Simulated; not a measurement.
## Co3Mo: reading a single point

```yaml
crystal:
  lattice:
    - [2.55940, 4.43301, 0.00000]
    - [-2.55940, 4.43301, 0.00000]
    - [0.00000, 0.00000, 4.09075]
  atoms:
    - { symbol: Co, position: [0.83300, 0.83300, 0.25000] }
    - { symbol: Co, position: [0.16700, 0.66600, 0.75000] }
    - { symbol: Co, position: [0.33400, 0.83300, 0.25000] }
    - { symbol: Co, position: [0.16700, 0.16700, 0.75000] }
    - { symbol: Co, position: [0.83300, 0.33400, 0.25000] }
    - { symbol: Co, position: [0.66600, 0.16700, 0.75000] }
    - { symbol: Mo, position: [0.33330, 0.33340, 0.25000] }
    - { symbol: Mo, position: [0.66660, 0.66670, 0.75000] }
```

Method: PBE, no spin polarisation; PAW, plane waves to 420 eV, 8×8×8 Γ-centred mesh, fermi-dirac occupations (width 0.1 eV), atoms fixed.

Task: Give the Bader charges.

Result: Bader charges in e: Co -0.22, Mo +0.66. In the mean Mo gives up most and Co takes most, against the order of Pauling's electronegativities.

Task: Metal or insulator?

Result: It is a metal, with about 8.6 states/eV a cell as the mean within 0.25 eV of the Fermi level, mostly Co d (91 %).

Task: What is the formation energy?

Result: -0.04 eV an atom against the elements' usual phases (free molecules for gases, crystals otherwise, with no correction for O₂ or N₂), too near zero to call. Relaxing would lower it.

Task: What does the stress say?

Result: The pressure is -1.6 GPa (compression positive), so with the atoms held at these fractions the cell would first shrink.

Origin: a known structure type with other elements, at an estimated volume, so it need not be a known compound. Caveats: no spin polarisation, so a magnetic state may lie lower.

Run time: the run behind this (8 atoms in its input) needed 3.3 min (wall time) on one thread (processor not recorded). The program was a development build.
